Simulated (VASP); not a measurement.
# Al: training a machine-learned force field on the fly

Al, Fm-3m (no. 225), 32 atoms in the cell. PBE, on-the-fly training of a machine-learned force field; PAW potentials Al (PBE set).

Ensemble: NpT.

## Input

INCAR.step1:
```
SYSTEM = Al
GGA = PE ; PREC = Normal
ENCUT = 320 ; EDIFF = 1E-5
NELM = 60 ; ALGO = Fast
LREAL = Auto ; LASPH = .True.
ISMEAR = -1 ; SIGMA = 0.064
ISYM = 0 ; LWAVE = .False.
LCHARG = .False. ; IBRION = 0
NSW = 3000 ; POTIM = 2.0
TEBEG = 223 ; TEEND = 969
MDALGO = 3 ; ISIF = 3
LANGEVIN_GAMMA = 10 ; LANGEVIN_GAMMA_L = 10
PMASS = 100 ; RANDOM_SEED = 902308 0 0
ML_LMLFF = .True. ; ML_MODE = train
KPAR = 4 ; NCORE = 2
```

INCAR.step2, as INCAR.step1 but for:
```
- NSW = 3000
- TEBEG = 223
- TEEND = 969
+ NSW = 1500
+ TEBEG = 1772
+ TEEND = 1772
```

INCAR.step3, as INCAR.step2 but for:
```
- NSW = 1500
- TEEND = 1772
+ NSW = 3000
+ TEEND = 886
```

INCAR.step4:
```
SYSTEM = Al
GGA = PE ; PREC = Normal
ENCUT = 320 ; EDIFF = 1E-5
NELM = 60 ; ALGO = Fast
LREAL = Auto ; LASPH = .True.
ISMEAR = -1 ; SIGMA = 0.064
ISYM = 0 ; LWAVE = .False.
LCHARG = .False. ; ML_LMLFF = .True.
ML_MODE = refit ; KPAR = 4
NCORE = 2
```

KPOINTS:
```
k-points
0
Monkhorst-Pack
  2 2 2
```

ICONST:
```
LA 1 2 0
LA 1 3 0
LA 2 3 0
LR 1 0
LR 2 0
LR 3 0
S 1 0 0 0 0 0 0
S 0 1 0 0 0 0 0
S 0 0 1 0 0 0 0
S 0 0 0 1 -1 0 0
S 0 0 0 1 0 -1 0
```

POSCAR.step1:
```
Al
1.0
    8.0992200000      0.0000000000      0.0000000000
    0.0000000000      8.0992200000      0.0000000000
    0.0000000000      0.0000000000      8.0992200000
Al
32
Direct
    0.0000000000      0.0000000000      0.0000000000
    0.0000000000      0.0000000000      0.5000000000
    0.0000000000      0.5000000000      0.0000000000
    0.0000000000      0.5000000000      0.5000000000
    0.5000000000      0.0000000000      0.0000000000
    0.5000000000      0.0000000000      0.5000000000
    0.5000000000      0.5000000000      0.0000000000
    0.5000000000      0.5000000000      0.5000000000
    0.0000000000      0.2500000000      0.2500000000
    0.0000000000      0.2500000000      0.7500000000
    0.0000000000      0.7500000000      0.2500000000
    0.0000000000      0.7500000000      0.7500000000
    0.5000000000      0.2500000000      0.2500000000
    0.5000000000      0.2500000000      0.7500000000
    0.5000000000      0.7500000000      0.2500000000
    0.5000000000      0.7500000000      0.7500000000
    0.2500000000      0.0000000000      0.2500000000
    0.2500000000      0.0000000000      0.7500000000
    0.2500000000      0.5000000000      0.2500000000
    0.2500000000      0.5000000000      0.7500000000
    0.7500000000      0.0000000000      0.2500000000
    0.7500000000      0.0000000000      0.7500000000
    0.7500000000      0.5000000000      0.2500000000
    0.7500000000      0.5000000000      0.7500000000
    0.2500000000      0.2500000000      0.0000000000
    0.2500000000      0.2500000000      0.5000000000
    0.2500000000      0.7500000000      0.0000000000
    0.2500000000      0.7500000000      0.5000000000
    0.7500000000      0.2500000000      0.0000000000
    0.7500000000      0.2500000000      0.5000000000
    0.7500000000      0.7500000000      0.0000000000
    0.7500000000      0.7500000000      0.5000000000
```

Commands (each step's output is kept before the next begins):
```
cat potpaw_PBE.64/Al/POTCAR > POTCAR
cp INCAR.step1 INCAR
cp POSCAR.step1 POSCAR
mpirun -np 8 vasp_std > vasp.out
cp ML_ABN ../ML_AB1
cp ML_ABN ML_AB
cp INCAR.step2 INCAR
mpirun -np 8 vasp_std > vasp.out
cp ML_ABN ../ML_AB1
cp CONTCAR POSCAR
cp ML_ABN ML_AB
cp INCAR.step3 INCAR
mpirun -np 8 vasp_std > vasp.out
cp ML_ABN ../ML_AB1
cp ML_FFN ../ML_FFB
cp ML_ABN ML_AB
cp INCAR.step4 INCAR
mpirun -np 8 vasp_std > vasp.out
cp ML_FFN ../ML_FF
```

## Result

- Force error on the training data (eV/Å): 0.0752
- Energy error on the training data (eV/atom): 0.01237
- Steps with first-principles forces: 305
- Steps in all: 7500

Stages of the training:

| From (K) | To (K) | Steps | With first-principles forces | Force error (eV/Å) |
|---|---|---|---|---|
| 223 | 969 | 3000 | 166 | 0.0648 |
| 1772 | 1772 | 1500 | 98 | 0.0734 |
| 1772 | 886 | 3000 | 41 | 0.0758 |

ICONST holds the cell's shape from the second stage on; the first runs without it.

The force field was trained in 7500 steps, 305 of them with a first-principles calculation.

VASP 6.6.1 took 1225 s on 8 cores (AMD EPYC 9R45 (Zen 5)), a shared host.
